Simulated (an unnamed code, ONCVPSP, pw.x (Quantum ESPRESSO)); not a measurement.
Equation-of-state test of one ONCV potential (niobium (Nb))

ONCVPSP 4.0.1.1 (patched build) input, shortened (lines: element, Z, core and valence counts, functional; n l f; lmax; l rc ep ncon nbas qcut; lloc lpopt rc5 dvloc0; l nproj debl; icmod fcfact rcfact), PBEsol, scalar-relativistic:

```
  Nb 41.00    6    4  -116133      upf
    1    0    2.00
    2    0    2.00
    2    1    6.00
    3    0    2.00
    3    1    6.00
    3    2   10.00
    4    0    2.00
    4    1    6.00
    4    2    4.00
    5    0    1.00
    3
    0    1.95    0.00    4    8    4.70
    1    2.10    0.00    3    8    7.50
    2    2.40    0.00    4    8    7.80
    3    2.10    0.10    5   10    5.00
    4    5    1.35    2.00
    0    2    3.30
    1    1    2.50
    2    2    3.30
    3    2    2.80
    0    0.00    0.00
```

Crystal test: bcc Nb in pw.x 7.5, no spin, 14³ k-points, Fermi–Dirac smearing 0.01 Ry, cutoffs 45/180 Ry. The reference is all-electron LAPW (unnamed code) with the same functional, mesh and smearing; V0 and B0 come from Birch–Murnaghan fits to the pressures at five volumes. Errors are pseudo minus all-electron; Δ is the rms difference of the E(V) curves that follow from these fits, minima aligned, over ±6 % about the mean V0. Mesh and smearing are coarse, so the numbers serve the comparison and aren't converged zero-temperature values; the lattice is a test structure that the element need not adopt.

```csv
V (Å³/atom),P all-electron (GPa),P pseudo (GPa)
16.688,10.05,9.23
17.127,4.74,3.91
17.566,-0.00,-0.82
18.005,-4.24,-5.07
18.444,-8.02,-8.85
```

All-electron: a0 = 3.275 Å (V0 = 17.57 Å³/atom), B0 = 179.2 GPa.

Pseudopotential: mean pressure error (GPa): -0.83; a0 (Å): 3.270; a0 error (%): -0.15; B0 error (%): +1.6; Δ (meV/atom): 3.1. Atomic configuration tests: 1 of 4 tests not solved or not reliable.

**Question.** At the middle volume, how do free energy and pressure move when the wave cutoff is lowered (ecutrho kept at four times it)?

**Answer.**

| cutoff (Ry) | shift of F (meV/atom) | shift of P (GPa) |
| --- | --- | --- |
| 20 | +1991.9 | -68.25 |
| 27 | +258.8 | -12.28 |
| 36 | +18.8 | -1.28 |

Input at the middle volume:

```
&control
  calculation='scf', prefix='x', pseudo_dir='./', outdir='./tmp', tstress=.true., disk_io='low'
/
&system
  ibrav=0, nat=1, ntyp=1, ecutwfc=45, ecutrho=180, nbnd=14,
  occupations='smearing', smearing='fd', degauss=0.01
/
&electrons
  conv_thr=1e-09, mixing_beta=0.4, electron_maxstep=70
/
ATOMIC_SPECIES
Nb 1.0 Nb.UPF
CELL_PARAMETERS angstrom
  -1.63758667 1.63758667 1.63758667
  1.63758667 -1.63758667 1.63758667
  1.63758667 1.63758667 -1.63758667
ATOMIC_POSITIONS crystal
Nb 0.0000 0.0000 0.0000
K_POINTS automatic
14 14 14 0 0 0
```

```bash
pw.x < Nb.scf.in > Nb.scf.out
```

Lines of the output:

```
Message from routine setup:
     using ibrav=0 with symmetry is DISCOURAGED, use correct ibrav instead
     lattice parameter (alat)  =       5.3600  a.u.
     unit-cell volume          =     118.5412 (a.u.)^3
     number of electrons       =        13.00
     number of Kohn-Sham states=           14
     kinetic-energy cutoff     =      45.0000  Ry
     charge density cutoff     =     180.0000  Ry
     scf convergence threshold =      1.0E-09
     Exchange-correlation= PBESOL
     number of k points=   104  Fermi-Dirac smearing, width (Ry)=  0.0100
     iteration #  1     ecut=    45.00 Ry     beta= 0.40
     total energy              =    -115.19143233 Ry
     estimated scf accuracy    <       0.08783223 Ry
     iteration #  2     ecut=    45.00 Ry     beta= 0.40
     total energy              =    -115.19362825 Ry
     estimated scf accuracy    <       0.01095255 Ry
     iteration #  3     ecut=    45.00 Ry     beta= 0.40
     total energy              =    -115.19494545 Ry
     estimated scf accuracy    <       0.00074011 Ry
     iteration #  4     ecut=    45.00 Ry     beta= 0.40
     total energy              =    -115.19500927 Ry
     estimated scf accuracy    <       0.00005217 Ry
     iteration #  5     ecut=    45.00 Ry     beta= 0.40
     total energy              =    -115.19499840 Ry
     estimated scf accuracy    <       0.00001742 Ry
     iteration #  6     ecut=    45.00 Ry     beta= 0.40
     total energy              =    -115.19500310 Ry
     estimated scf accuracy    <       0.00000496 Ry
     iteration #  7     ecut=    45.00 Ry     beta= 0.40
     total energy              =    -115.19500378 Ry
     estimated scf accuracy    <       0.00000003 Ry
     iteration #  8     ecut=    45.00 Ry     beta= 0.40
     total energy              =    -115.19500380 Ry
     estimated scf accuracy    <       0.00000002 Ry
     iteration #  9     ecut=    45.00 Ry     beta= 0.40
     total energy              =    -115.19500380 Ry
     estimated scf accuracy    <          1.6E-09 Ry
     iteration # 10     ecut=    45.00 Ry     beta= 0.40
     the Fermi energy is    18.1509 ev
!    total energy              =    -115.19500380 Ry
     estimated scf accuracy    <          3.0E-10 Ry
     smearing contrib. (-TS)   =      -0.00630043 Ry
     The total energy is F=E-TS. E is the sum of the following terms:
     one-electron contribution =     -17.67324575 Ry
     hartree contribution      =      15.50270634 Ry
     xc contribution           =     -13.64629381 Ry
     ewald contribution        =     -99.37187015 Ry
     convergence has been achieved in  10 iterations
          total   stress  (Ry/bohr**3)                   (kbar)     P=       -8.25
```

The run at the middle volume (104 k-points, 10 iterations) took about 12 s on one core of a shared host (Intel(R) Xeon(R) Platinum 8488C, 96 threads, 744 GiB, load 32).
